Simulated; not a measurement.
**ThSi2 (AlB2 type): exact exchange against the cheap answer**

The task here is to estimate one member of a computed series from the others.

Computed with an electronic-structure code (DFT at several levels, plane waves, PAW, unless a step's input says otherwise).

2 further runs of the same task are left out: 1 that didn't finish, 1 set aside as unsound or not needed.

**Starting point**

It takes space group P6/mmm (No. 191, hexagonal). The conventional cell has a = 4.124 Å, b = 4.124 Å, c = 4.150 Å, α = 90.00°, β = 90.00°, γ = 120.00°. Th (site symmetry 6/mmm) is surrounded by 12 Si at 3.16 Å. Si (site symmetry -6m2) has 3 Si at 2.38 Å and 6 Th at 3.16 Å as nearest neighbours.

Coordinates:

```
Th Si
1.0
     4.12426    0.00000    0.00000
    -2.06213    3.57172    0.00000
     0.00000    0.00000    4.14952
Th Si
1 2
Cartesian
  0.0000 0.0000 0.0000
  0.0000 2.3811 2.0748
  2.0621 1.1906 2.0748
```

At PBE, an earlier run found 0.37 GPa for this cell of 20.375 Å³/atom (8×8×6 mesh), metallic.

The cell stays fixed from here on.

Levels to run, all on a 6×6×4 mesh: PBE; PBE0; r²SCAN0 form (fraction 0.15); PBE0 form (fraction 0.3). Hardware: 4 threads of AMD EPYC 9R14 (Zen 4), shared host.

The first run:

File input.yaml:

```yaml
crystal:
  lattice:
    - [4.1242634394, 0.0, 0.0]
    - [-2.0621317197, 3.5717169104, 0.0]
    - [0.0, 0.0, 4.14951726]
  atoms:
    - { symbol: Th, position: [0.0, 0.0, 0.0] }
    - { symbol: Si, position: [0.3333333333, 0.6666666667, 0.5] }
    - { symbol: Si, position: [0.6666666667, 0.3333333333, 0.5] }
basis:
  ecutwfc: 420
  ecutrho_ratio: 4
kpoints:
  mp_grid: { grid: [6, 6, 4] }
hamiltonian:
  xc: pbe
scf:
  occupations: { method: gaussian, width: 0.05 }
output:
  forces: true
  stress: true
  eigenvalues: true
  populations: true
  hubbard: { sites: [{ species: Th, l: f }] }
  write_density: true
  write_potential: true
  elf: true
  volumetric_format: npy
```

Run with:

```
$ dft run input.yaml --threads 4 --pin off --max-ram 6144MiB --backend cpu --events-out ev --progress --plain --runs-dir out
```

Steps of the session up to this table: PBE; PBE0; r²SCAN0 form (fraction 0.15); PBE0 form (fraction 0.3).

One table of the session follows, with a row left open; its other results are not shown here.

```
                       level  pressure (GPa)
                         PBE             0.0
                        PBE0            -1.6
r²SCAN0 form (fraction 0.15)            -1.0
    PBE0 form (fraction 0.3)               ?
```

**Question.** Estimate the row for PBE0 form (fraction 0.3).

As computed: pressure (GPa): -1.9. In the column «pressure (GPa)» it is the lowest.

Changes count from PBE. Times are on 4 threads of AMD EPYC 9R14 (Zen 4), shared host; the hybrid runs also made densities of states.

To keep in mind: The pressure spans -1.9 to 0.0 GPa, negative where a level wants a smaller cell on this coarse mesh, whose own error is in all of them. «metal» means no gap on the mesh; bands that overlap can still move apart without opening one. Gaps are over this coarse mesh alone, and total energies of different levels can't be compared. Spin–orbit coupling is left out, though the cell holds Th; in elements this heavy it can shift levels and gaps by tenths of an eV. The program warned that the SCF threshold is loose for the stress of this hybrid run. For a metal under a hybrid functional this mesh is coarse. Warnings in the runs' records: stress scf threshold loose, filled band counts differ across k points, stress exchange threshold loose.

Cost: 5 timed runs behind this (inputs of 3 atoms) needed 3 to 30 s of wall time each (median 21 s), on 4 threads of AMD EPYC 9R14 (Zen 4). Of these: PBE single point, 3 s; PBE fixed-volume relaxation, 5.3 s; PBE0 single point, 30 s. Each time covers all that its run computed. The machines were shared, so the times are rough. The program was a development build.
